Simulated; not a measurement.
**CdSe, relaxed**

Wanted: the geometry at rest of CdSe (a structure type of another compound, with these elements put in), relaxing cell and atoms, and its electronic structure there.

Computed, not measured: unnamed code, DFT, PBE, no spin polarisation, plane waves, PAW.

## 1. The system as given

It takes space group F-43m (No. 216, cubic). The conventional cell has a = 6.041 Å, b = 6.041 Å, c = 6.041 Å, α = 90.00°, β = 90.00°, γ = 90.00°. Around Se (site symmetry -43m) lie 4 Cd at 2.62 Å. Cd (site symmetry -43m) has 4 Se at 2.62 Å as nearest neighbours.

Structure file:

```
Se Cd
1.0
     0.00000    3.02041    3.02041
     3.02041    0.00000    3.02041
     3.02041    3.02041    0.00000
Se Cd
1 1
Direct
  0.00000 0.00000 0.00000
  0.25000 0.25000 0.25000
```

The first density is read from a saved solution for the starting cell.

## 2. The relaxation

The input, input.yaml:

```yaml
crystal:
  lattice:
    - [0.0, 3.020409, 3.020409]
    - [3.020409, 0.0, 3.020409]
    - [3.020409, 3.020409, 0.0]
  atoms:
    - { symbol: Se, position: [0.0, 0.0, 0.0] }
    - { symbol: Cd, position: [0.25, 0.25, 0.25] }
  symmetry: { tolerance: 0.0003 }
kpoints:
  mp_grid: { grid: [10, 10, 10], shift: [0, 0, 0] }
magnetization:
  spin_polarized: false
scf:
  occupations: { method: fermi_dirac }
  lower_state_search: "off"
hamiltonian:
  pseudopotentials: { kind: paw }
  xc: pbe
basis:
  ecutwfc: 420
  fft_grid_basis: typed
relax:
  max_steps: 40
  cell: { p_target: 0.0 }
  f_tol: 0.03
output:
  forces: true
  stress: true
  eigenvalues: true
  bader: true
  populations: true
  elf: true
  write_potential: true
  volumetric_format: npy
  dos:
    e_range: [-12, 8]
    de: 0.05
    projected: { site_lists: { Cd: [Cd], Se: [Se] } }
checkpoint:
  read: saved_state
```

Command:

```
$ dft run input.yaml --threads 2 --pin off --max-ram 3584MiB --backend cpu --events-out ev --progress --plain --runs-dir out
```

Log:

```text
Warning: checkpoint.read: basis.xc_grid differs: saved 1, current 2 (points along each axis for each point of the dense box; where the key is left out runs that use forces, runs that use the stress, dielectric runs by a finite field, finite-displacement phonons, runs of phonons.displacement_patterns under a GGA or a meta-GGA, phonons by method: dfpt, dielectric runs by the response, runs on support functions, runs on PAW files under a meta-GGA or a hybrid on one, runs at kind: all_electron or under a hybrid on a GGA, runs under a text's formulas of a gradient, and runs on PAW files that evaluate rPW86 or Becke's exchange or LYP's correlation can take a finer level, which can go by the root key accuracy; a number is taken as typed: the saved number, typed, holds this deck to the state's level, where the deck is accepted there); the SCF iterates at this deck's level from the saved density; a trajectory continued from that state goes on on another energy surface; basis.xc_grid: 1, typed and accepted, keeps it on the saved one
Warning: RAYON_NUM_THREADS=2 ignored (pool sized by the plan → 2); use --threads N
Engine: dft, aarch64-unknown-linux-gnu
Pseudopotentials: kind: paw
Pseudopotential: Se, paw, valence charge 16, recommended cutoff 420 eV (normal), Se.paw
Pseudopotential: Cd, paw, valence charge 20, recommended cutoff 420 eV (normal), Cd.paw
Functional definition: PBE
  parameter kappa = 0.804
  parameter beta = 0.06672455060314922
  exchange = pbe_x(kappa = kappa, mu = beta*pi^2/3)
  correlation = pbe_c(beta = beta)
Crystal: 2 atoms, lattice volume = 55.110 Å³
Basis set: ecut = 420 eV, 1067 PW (Γ), exchange–correlation on 60×60×60 points (8 copies of the dense FFT grid, shifted against one another)
Bands: 22, of which v1, the nominal top of the filled ones, is band 18 counted from 1 (17 counted from 0)
Symmetry: 24 space group operations
Space group: F-43m (ITA 216), of the structure as read, at distance tolerance 1.1e-3 Å
k-points: 47 of 1000 (time reversal used)
Non-local potential: Se, projectors of the file, l = 0: 2, l = 1: 2, l = 2: 3, l = 3: 1
Non-local potential: Cd, projectors of the file, l = 0: 3, l = 1: 2, l = 2: 2, l = 3: 1
PAW form: soft (Blöchl's): semilocal exchange-correlation on the pseudo side does not see the compensation charge
PAW one-centre angular grid: Se, 590 points (default); XC on 64 Gauss nodes
PAW one-centre angular grid: Cd, 590 points (default); XC on 64 Gauss nodes
Initial density: read from a saved state, or passed on in memory by an earlier SCF of this step, an earlier step, the calling program or the single point that the run made first
Initial wavefunctions: pseudopotential atomic-orbital guess
Functional: x = pbe(κ = 0.804, μ = 0.2195149727645171), c = pbe(β = 0.06672455060314922)
iter 1 solved again at ethr=8.54e-7 eV; its pass at ethr=3.10e-3 eV (dr2=3.07e-4 eV) is discarded
SCF iter   1: F=—  HF=-13724.744680 eV  |F-HF|=—  |Δ(HF+E_count)|=         —  Δρ=8.51e-4  dr2=3.17e-4  ethr=8.54e-7  ⟨swp⟩=3.0  Hψ=6831  notcnv=0
preconditioner: auto → none  [insulator: Δε(μ)=0.641 eV  Ē_g=12.226 eV  σ=0.100 eV  W_gap=0.84  n_scr=14 (ndim 8)  ℏωp=21.2 eV  f_vac=0.194  D(μ)=0.01/eV (n_scr^D=0)  ε∞_Penn≈4.0]
SCF iter   2: F=—  HF=-13724.745134 eV  |F-HF|=—  |Δ(HF+E_count)|=   4.54e-4  Δρ=3.24e-4  dr2=4.60e-5  ethr=8.54e-7  ⟨swp⟩=2.1  Hψ=1797  notcnv=0
SCF iter   3: F=—  HF=-13724.745297 eV  |F-HF|=—  |Δ(HF+E_count)|=   1.63e-4  Δρ=1.60e-4  dr2=1.23e-5  ethr=1.28e-7  ⟨swp⟩=2.0  Hψ=1433  notcnv=0
SCF iter   4: F=—  HF=-13724.745364 eV  |F-HF|=—  |Δ(HF+E_count)|=   6.71e-5  Δρ=4.16e-5  dr2=1.40e-6  ethr=3.43e-8  ⟨swp⟩=2.0  Hψ=1459  notcnv=0
SCF iter   5: F=-13724.745365 eV  HF=-13724.745365 eV  |F-HF|=3.65e-8  |Δ(HF+E_count)|=   5.24e-7  Δρ=5.05e-6  dr2=1.83e-8  ethr=2.78e-10  ⟨swp⟩=6.2  Hψ=6565  notcnv=0
SCF 1 converged in 5 iterations: F = -13724.745365 eV  dr2 = 1.83e-8
relax step   1: F+E_penalty+E_count = -13724.74536475 eV  Δ(F+E_penalty+E_count) = +0.000e0 eV  max|allowed force component| = 9.021e-17 eV/Å  Δτ_max = 0.0000 Å  P = +4.071 GPa  Ω = 55.110 Å³  (5 SCF iters, dr2 threshold 1.00e-7 eV, accepted)
Crystal: 2 atoms, lattice volume = 60.375 Å³
Basis set: ecut = 420 eV, 1243 PW (Γ), exchange–correlation on 60×60×60 points (8 copies of the dense FFT grid, shifted against one another)
Initial density: handed on by an earlier stage of this run
Initial wavefunctions: those handed on with the density
iter 1 solved again at ethr=1.74e-5 eV; its pass at ethr=3.10e-3 eV (dr2=6.27e-3 eV) is discarded
SCF iter   1: F=—  HF=-13724.795773 eV  |F-HF|=—  |Δ(HF+E_count)|=         —  Δρ=2.53e-3  dr2=6.06e-3  ethr=1.74e-5  ⟨swp⟩=1.6  Hψ=6415  notcnv=0
preconditioner: auto → none  [insulator: Δε(μ)=0.504 eV  Ē_g=11.813 eV  σ=0.100 eV  W_gap=0.67  n_scr=14 (ndim 8)  ℏωp=20.3 eV  f_vac=0.229  D(μ)=0.01/eV (n_scr^D=0)  ε∞_Penn≈3.9]
SCF iter   2: F=—  HF=-13724.794304 eV  |F-HF|=—  |Δ(HF+E_count)|=   1.47e-3  Δρ=1.57e-3  dr2=1.14e-3  ethr=1.68e-5  ⟨swp⟩=2.0  Hψ=1518  notcnv=0
SCF iter   3: F=—  HF=-13724.794157 eV  |F-HF|=—  |Δ(HF+E_count)|=   1.47e-4  Δρ=5.17e-4  dr2=1.76e-4  ethr=3.18e-6  ⟨swp⟩=2.0  Hψ=1441  notcnv=0
SCF iter   4: F=—  HF=-13724.794168 eV  |F-HF|=—  |Δ(HF+E_count)|=   1.03e-5  Δρ=1.55e-4  dr2=1.22e-5  ethr=4.88e-7  ⟨swp⟩=2.3  Hψ=1620  notcnv=0
SCF iter   5: F=—  HF=-13724.794172 eV  |F-HF|=—  |Δ(HF+E_count)|=   4.89e-6  Δρ=2.99e-5  dr2=4.21e-7  ethr=3.39e-8  ⟨swp⟩=2.0  Hψ=1693  notcnv=0
SCF iter   6: F=-13724.794173 eV  HF=-13724.794173 eV  |F-HF|=7.98e-9  |Δ(HF+E_count)|=   8.11e-7  Δρ=2.76e-6  dr2=4.93e-9  ethr=5.56e-10  ⟨swp⟩=10.9  Hψ=7830  notcnv=0
SCF 2 converged in 6 iterations: F = -13724.794173 eV  dr2 = 4.93e-9
relax step   2: F+E_penalty+E_count = -13724.79417326 eV  Δ(F+E_penalty+E_count) = -4.881e-2 eV  max|allowed force component| = 6.072e-17 eV/Å  Δτ_max = 0.0000 Å  P = -0.638 GPa  Ω = 60.375 Å³  energy of the carried Pulay correction = -1.083e-3 eV  (6 SCF iters, dr2 threshold 2.00e-7 eV, accepted)
Crystal: 2 atoms, lattice volume = 59.604 Å³
Basis set: ecut = 420 eV, 1211 PW (Γ), exchange–correlation on 60×60×60 points (8 copies of the dense FFT grid, shifted against one another)
iter 1 solved again at ethr=3.64e-7 eV; its pass at ethr=3.10e-3 eV (dr2=1.31e-4 eV) is discarded
SCF iter   1: F=—  HF=-13724.796124 eV  |F-HF|=—  |Δ(HF+E_count)|=         —  Δρ=3.61e-4  dr2=1.25e-4  ethr=3.64e-7  ⟨swp⟩=2.2  Hψ=6176  notcnv=0
preconditioner: auto → none  [insulator: Δε(μ)=0.485 eV  Ē_g=11.903 eV  σ=0.100 eV  W_gap=0.65  n_scr=14 (ndim 8)  ℏωp=20.4 eV  f_vac=0.217  D(μ)=0.01/eV (n_scr^D=0)  ε∞_Penn≈3.9]
SCF iter   2: F=—  HF=-13724.796089 eV  |F-HF|=—  |Δ(HF+E_count)|=   3.53e-5  Δρ=2.26e-4  dr2=2.23e-5  ethr=3.46e-7  ⟨swp⟩=2.0  Hψ=1411  notcnv=0
SCF iter   3: F=—  HF=-13724.796085 eV  |F-HF|=—  |Δ(HF+E_count)|=   3.89e-6  Δρ=7.59e-5  dr2=3.26e-6  ethr=6.21e-8  ⟨swp⟩=2.0  Hψ=1411  notcnv=0
SCF iter   4: F=—  HF=-13724.796085 eV  |F-HF|=—  |Δ(HF+E_count)|=   1.62e-7  Δρ=3.13e-5  dr2=4.93e-7  ethr=9.06e-9  ⟨swp⟩=2.3  Hψ=1538  notcnv=0
SCF iter   5: F=-13724.796085 eV  HF=-13724.796085 eV  |F-HF|=1.06e-8  |Δ(HF+E_count)|=   2.26e-8  Δρ=6.79e-6  dr2=2.31e-8  ethr=5.56e-10  ⟨swp⟩=9.4  Hψ=7653  notcnv=0
SCF 3 converged in 5 iterations: F = -13724.796085 eV  dr2 = 2.31e-8
relax step   3: F+E_penalty+E_count = -13724.79608487 eV  Δ(F+E_penalty+E_count) = -1.912e-3 eV  max|allowed force component| = 4.684e-17 eV/Å  Δτ_max = 0.0000 Å  P = -0.088 GPa  Ω = 59.604 Å³  energy of the carried Pulay correction = -9.345e-4 eV  (5 SCF iters, dr2 threshold 2.00e-7 eV, accepted)
Crystal: 2 atoms, lattice volume = 59.482 Å³
iter 1 solved again at ethr=2.02e-8 eV; its pass at ethr=3.10e-3 eV (dr2=7.27e-6 eV) is discarded
SCF iter   1: F=—  HF=-13724.796143 eV  |F-HF|=—  |Δ(HF+E_count)|=         —  Δρ=6.21e-5  dr2=3.52e-6  ethr=2.02e-8  ⟨swp⟩=2.9  Hψ=5417  notcnv=0
```

## 3. The log goes on

Output, continued:

```text
preconditioner: auto → none  [insulator: Δε(μ)=0.494 eV  Ē_g=11.907 eV  σ=0.100 eV  W_gap=0.66  n_scr=14 (ndim 8)  ℏωp=20.4 eV  f_vac=0.217  D(μ)=0.01/eV (n_scr^D=0)  ε∞_Penn≈3.9]
SCF iter   2: F=—  HF=-13724.796141 eV  |F-HF|=—  |Δ(HF+E_count)|=   2.41e-6  Δρ=3.91e-5  dr2=6.76e-7  ethr=9.77e-9  ⟨swp⟩=2.0  Hψ=1411  notcnv=0
SCF iter   3: F=—  HF=-13724.796141 eV  |F-HF|=—  |Δ(HF+E_count)|=   7.52e-8  Δρ=1.31e-5  dr2=1.05e-7  ethr=1.88e-9  ⟨swp⟩=2.0  Hψ=1411  notcnv=0
SCF iter   4: F=-13724.796141 eV  HF=-13724.796141 eV  |F-HF|=1.24e-9  |Δ(HF+E_count)|=   1.44e-8  Δρ=4.58e-6  dr2=1.09e-8  ethr=5.34e-11  ⟨swp⟩=8.0  Hψ=6600  notcnv=0
SCF 4 converged in 4 iterations: F = -13724.796141 eV  dr2 = 1.09e-8
relax step   4: F+E_penalty+E_count = -13724.79614091 eV  Δ(F+E_penalty+E_count) = -5.604e-5 eV  max|allowed force component| = 5.840e-17 eV/Å  Δτ_max = 0.0000 Å  P = +0.002 GPa  Ω = 59.482 Å³  energy of the carried Pulay correction = -9.109e-4 eV  (4 SCF iters, dr2 threshold 1.92e-8 eV, accepted)
Initial wavefunctions: pseudopotential atomic-orbital guess (no wavefunctions were taken with the density)
iter 1 solved again at ethr=1.40e-7 eV; its pass at ethr=3.10e-3 eV (dr2=5.04e-5 eV) is discarded
SCF iter   1: F=—  HF=-13724.785471 eV  |F-HF|=—  |Δ(HF+E_count)|=         —  Δρ=7.68e-4  dr2=1.51e-5  ethr=1.40e-7  ⟨swp⟩=3.0  Hψ=6801  notcnv=0
preconditioner: auto → none  [insulator: Δε(μ)=0.500 eV  Ē_g=11.912 eV  σ=0.100 eV  W_gap=0.67  n_scr=14 (ndim 8)  ℏωp=20.4 eV  f_vac=0.217  D(μ)=0.01/eV (n_scr^D=0)  ε∞_Penn≈3.9]
SCF iter   2: F=—  HF=-13724.793873 eV  |F-HF|=—  |Δ(HF+E_count)|=   8.40e-3  Δρ=3.83e-4  dr2=4.05e-6  ethr=4.19e-8  ⟨swp⟩=2.0  Hψ=1460  notcnv=0
SCF iter   3: F=—  HF=-13724.796215 eV  |F-HF|=—  |Δ(HF+E_count)|=   2.34e-3  Δρ=1.86e-4  dr2=8.11e-7  ethr=1.13e-8  ⟨swp⟩=2.0  Hψ=1460  notcnv=0
SCF iter   4: F=—  HF=-13724.796898 eV  |F-HF|=—  |Δ(HF+E_count)|=   6.83e-4  Δρ=3.81e-5  dr2=1.55e-7  ethr=2.25e-9  ⟨swp⟩=2.2  Hψ=1668  notcnv=0
SCF iter   5: F=—  HF=-13724.796922 eV  |F-HF|=—  |Δ(HF+E_count)|=   2.43e-5  Δρ=8.77e-6  dr2=1.82e-8  ethr=4.31e-10  ⟨swp⟩=2.0  Hψ=1837  notcnv=0
SCF iter   6: F=—  HF=-13724.796923 eV  |F-HF|=—  |Δ(HF+E_count)|=   8.64e-7  Δρ=1.01e-6  dr2=5.42e-10  ethr=5.07e-11  ⟨swp⟩=2.0  Hψ=1834  notcnv=0
SCF iter   7: F=—  HF=-13724.796923 eV  |F-HF|=—  |Δ(HF+E_count)|=   1.55e-9  Δρ=2.63e-7  dr2=4.90e-11  ethr=1.50e-12  ⟨swp⟩=2.0  Hψ=1459  notcnv=0
SCF iter   8: F=-13724.796923 eV  HF=-13724.796923 eV  |F-HF|=3.64e-12  |Δ(HF+E_count)|=  3.60e-10  Δρ=5.44e-8  dr2=4.04e-12  ethr=1.00e-12  ⟨swp⟩=5.8  Hψ=4169  notcnv=0
SCF 5 converged in 8 iterations: F = -13724.796923 eV  dr2 = 4.04e-12
relax step   5: F+E_penalty+E_count = -13724.79692332 eV  Δ(F+E_penalty+E_count) = -7.824e-4 eV  max|allowed force component| = 6.072e-17 eV/Å  Δτ_max = 0.0000 Å  P = -0.008 GPa  Ω = 59.482 Å³  stress off target by 8.34e-3 GPa  SCF on the basis re-selected at this cell (its energy is not comparable with the rows above)  (8 SCF iters)
basis re-selected at this cell: Δ(F+E_penalty+E_count) = -7.824e-4 eV, ΔP = -0.011 GPa vs the last step (what re-selecting the basis moved, of the pressure what is left beyond the Pulay correction that the steps carried, after the strain that the cell walked since its last selection, with what the two solves' SCF thresholds leave and, on support functions, any second-order correction that the steps lacked; it is no measure of the basis error at this ecutwfc). This SCF's stress stands 8.34e-3 GPa from its target on what of the cell is left free (relax.cell.stress_tol is 5.00e-2 GPa) and its largest allowed force component is 6.07e-17 eV/Å (relax.f_tol is 3.00e-2 eV/Å): within both
SCF converged after 8 iterations
Free energy (F): -13724.796923 eV
Harris-Foulkes:  -13724.796923 eV  (|F-HF|=3.64e-12)
Internal energy: -13724.796363 eV  (E = F + TS)
E sigma→0 (E₀):  -13724.796643 eV
Entropy (-TS):   -0.000560 eV (-0.280 meV/atom)
Fermi energy:    7.116267 eV
--- Per-component energies (eV) ---
  E_band       = -913.569463
  E_kinetic    = 622.767103
  E_local      = -6504.733935  (includes V_loc(G=0)·N_el)
  E_nonlocal   = -562.149695
  E_hartree    = 3085.710318
  E_xc         = -280.515093
  E_vxc        = -319.201814  (∫ρ·V_xc dr)
  E_paw        = -5994.897524  (= ΣΔE_a)
  E_vpaw       = -321.671276  (= ΣTr[D̂ρ^β])
  E_aug_tail   = -0.000621  (compensation charges beyond the density's cutoff)
  E_ewald      = -4090.976917
  E_smearing   = -0.000560  (= −TS)
  E_closure    = -0.000000  (closes the sum)
  Σ components = -13724.796923   (vs F -13724.796923, Δ=0.00e0)
--- Forces (eV/Å), atoms counted from 1 ---
  atom   1  Se     0.00000000    -0.00000000    -0.00000000
  atom   2  Cd     0.00000000     0.00000000     0.00000000
  max |Σ_I F_I| component: 5.55e-17 eV/Å
--- Stress (GPa, compression-positive) ---
       -0.008344       0.000000      -0.000000
       -0.000000      -0.008344       0.000000
       -0.000000       0.000000      -0.008344
  P = ⅓ Tr σ = -0.0083 GPa (-0.083 kbar)
--- Band table (eV; the first three rows and the last of 47) ---
  k-point 0: bands = ["-94.8322", "-55.9006", "-55.9006", "-55.9006", "-39.8514", "-39.8514", "-39.8514", "-39.8486", "-39.8486", "-5.5991", "-1.0598", "-1.0598", "-1.0598", "-0.7418", "-0.7418", "6.6956", "6.6956", "6.6956", "7.1903", "12.6321", "12.6321", "12.6321"]
  k-point 1: bands = ["-94.8322", "-55.9006", "-55.9006", "-55.9006", "-39.8514", "-39.8514", "-39.8514", "-39.8486", "-39.8486", "-5.5684", "-1.0501", "-1.0501", "-1.0313", "-0.7423", "-0.7423", "5.8041", "6.6221", "6.6221", "7.9731", "12.4552", "12.7579", "12.7579"]
  k-point 2: bands = ["-94.8322", "-55.9006", "-55.9006", "-55.9006", "-39.8514", "-39.8514", "-39.8514", "-39.8486", "-39.8486", "-5.4875", "-1.0263", "-1.0263", "-0.9398", "-0.7418", "-0.7418", "4.7008", "6.4410", "6.4410", "8.6866", "12.3920", "13.0190", "13.0190"]
  k-point 46: bands = ["-94.8322", "-55.9007", "-55.9007", "-55.9006", "-39.8514", "-39.8514", "-39.8513", "-39.8486", "-39.8486", "-5.1704", "-0.8965", "-0.8927", "-0.7815", "-0.7272", "-0.3370", "2.9597", "4.7017", "4.7456", "11.3562", "11.5085", "13.5540", "14.4391"]
--- Relaxed structure (4 steps of the walk, 4 accepted, 1 SCFs on fresh bases) ---
  F+E_penalty+E_count = -13724.79692332 eV   max|allowed force component| = 6.072e-17 eV/Å   (the final SCF, on the basis selected at the relaxed cell)
  cell:  # Å, volume = 59.4824 Å³
    - [3.9393595029324024e-33, 3.098271866650571, 3.098271866650571]
    - [3.098271866650571, 5.47115572032164e-33, 3.098271866650571]
    - [3.098271866650571, 3.098271866650571, 1.1107911031712387e-32]
  atoms:
    - { symbol: Se, position: [-8.42754238596367e-34, 5.49423789361259e-34, 1.3847472113126944e-33] }
    - { symbol: Cd, position: [0.24999999999999997, 0.24999999999999997, 0.24999999999999997] }
--- Löwdin populations: 2 sites ---
  site symbol       q [e]
     0     Se     17.0237
     1     Cd     18.7893
  spilling = 0.005193 (of n_electrons = 36.000000)
--- Bader charges: 2 sites ---
  site symbol  charge [e]  shift [e]
     0     Se     -0.7228     0.0021
     1     Cd      0.7228     0.0021
  estimated error of the sums over rays = 2.7e-4 e
```

Wall time 18 s (2 threads of Arm Neoverse V2, shared host); peak memory 0.4 GiB.

The steps of the relaxation:

```
step  energy from step 1 (eV/cell)  largest force component (eV/Å)  pressure (GPa)  volume (Å³)
   1                        0.0000                          0.0000            4.07        55.11
   2                       -0.0488                          0.0000           -0.64        60.37
   3                       -0.0507                          0.0000           -0.09        59.60
   4                       -0.0508                          0.0000            0.00        59.48
   5                       -0.0516                          0.0000           -0.01        59.48
```

Step 1 is the start. Step 5 repeats the geometry before on a plane-wave basis chosen anew for that cell, so the energy can jump there without any move; the table keeps such jumps.

| input's cell | before | after | change |
| --- | --- | --- | --- |
| a (Å) | 4.272 | 4.382 | +2.6 % |
| b (Å) | 4.272 | 4.382 | +2.6 % |
| c (Å) | 4.272 | 4.382 | +2.6 % |
| volume (Å³/atom) | 27.55 | 29.74 | +7.9 % |

## 4. Total and projected density of states

States per cell by energy window, from dos.tsv and pdos.tsv (tetrahedra; eV from the Fermi level):

| from | to | total | Cd s | Cd d | Se p |
| --- | --- | --- | --- | --- | --- |
| -4.5 | -4.0 | 1.03 | 0.34 | 0.02 | 0.64 |
| -4.0 | -3.5 | 0.52 | 0.15 | 0.02 | 0.32 |
| -3.5 | -3.0 | 0.21 | 0.06 | 0.01 | 0.13 |
| -3.0 | -2.5 | 0.32 | 0.03 | 0.01 | 0.25 |
| -2.5 | -2.0 | 1.00 | 0.03 | 0.03 | 0.89 |
| -2.0 | -1.5 | 1.25 | 0.02 | 0.04 | 1.13 |
| -1.5 | -1.0 | 1.19 | 0.01 | 0.05 | 1.08 |
| -1.0 | -0.5 | 0.46 | 0.00 | 0.02 | 0.42 |
| -0.5 | 0.0 | 0.02 | 0.00 | 0.00 | 0.02 |
| 0.0 | 0.5 | 0.00 | 0.00 | 0.00 | 0.00 |
| 0.5 | 1.0 | 0.01 | 0.01 | 0.00 | 0.00 |
| 1.0 | 1.5 | 0.03 | 0.02 | 0.00 | 0.01 |
| 1.5 | 2.0 | 0.09 | 0.05 | 0.00 | 0.03 |
| 2.0 | 2.5 | 0.29 | 0.16 | 0.00 | 0.08 |

On the mesh the valence top lies at -0.42 eV and the conduction bottom at 0.07 eV on this scale.

## 5. Atomic charges

By element, from the tables in the log (a charge is positive for electrons lost): Löwdin charges also hold the electrons that the projection spills.

```
element  atoms  Bader charge (e)  Bader volume (Å³)  Löwdin charge (e)
     Se      1             -0.72               35.5              -1.02
     Cd      1             +0.72               24.0              +1.21
```

The Löwdin projection spills 0.5 % of the electrons and depends on the orbitals chosen; where it disagrees with Bader's partition, neither is an observable.

## 6. Maps of the fields

Maps in the plane spanned by b and c at height 0.000 along a (axes of the input's cell), one cell: b runs left to right (13 points from zero), c bottom to top (13 points), 60° apart. Inside the augmentation spheres the fields are the smooth ones.

Valence density. Ten steps from '0' (0.01 e/Å³) to '9' (45.40 e/Å³), finer at the low end (step k begins (100^(k/10) - 1)/99 of the way up):
```
7741000000014
3431100000011
1221000000000
0111000000000
0000000000000
0000000000000
0011110000000
0011211000000
0001221000010
1100111001111
3210011001234
7421000001247
9731000000137
```

ELF. Ten even steps from '0' (0.01) to '9' (0.81):
```
3389851015898
9899862002689
9999862000268
7888752000025
2333321000001
1111111000000
1122221112221
2123332125665
7312332137888
9831232138999
9983122138998
3898311138983
0399721127993
```

Atoms within 0.2 Å of the plane, in fractions of b and c: Se at (0.00, 0.00).

## 7. Results

```
                                      quantity                                                                      value
                                         moves                                                                          3
                                 energy gained                                                              25.4 meV/atom
                                  largest move                                                                     0.00 Å
          space group (0.01 Å), before / after                                                              F-43m / F-43m
                                          cell  a = 4.382 Å, b = 4.382 Å, c = 4.382 Å, α = 60.00°, β = 60.00°, γ = 60.00°
                                        volume                                                     29.74 Å³/atom (+7.9 %)
                           pressure at the end                                                                  -0.01 GPa
formation energy (elements from separate runs)                                                              -0.63 eV/atom
                                    gap (mesh)                                                            0.49 eV, direct
                                 Bader charges                                                       Se -0.72, Cd +0.72 e
```

In words: The volume grew by 7.9 %, and the atoms end where they began within the cell; the energy fell by 25.4 meV per atom. The run held to 24 symmetry operations, so a lower structure without them is not ruled out. It is gapped: 0.49 eV, direct at the points sampled. Gaps from semilocal functionals tend to lie below the measured ones. Against the elements' reference phases (Se trigonal (grey) selenium, Cd hcp; separate runs with the same functional) the formation energy is -0.63 eV per atom, a bound cell by that test. By Bader's partition Cd gives up most (+0.72 e) and Se takes most (-0.72 e).

Caveats: a band edge lies within two smearing widths of the Fermi level.
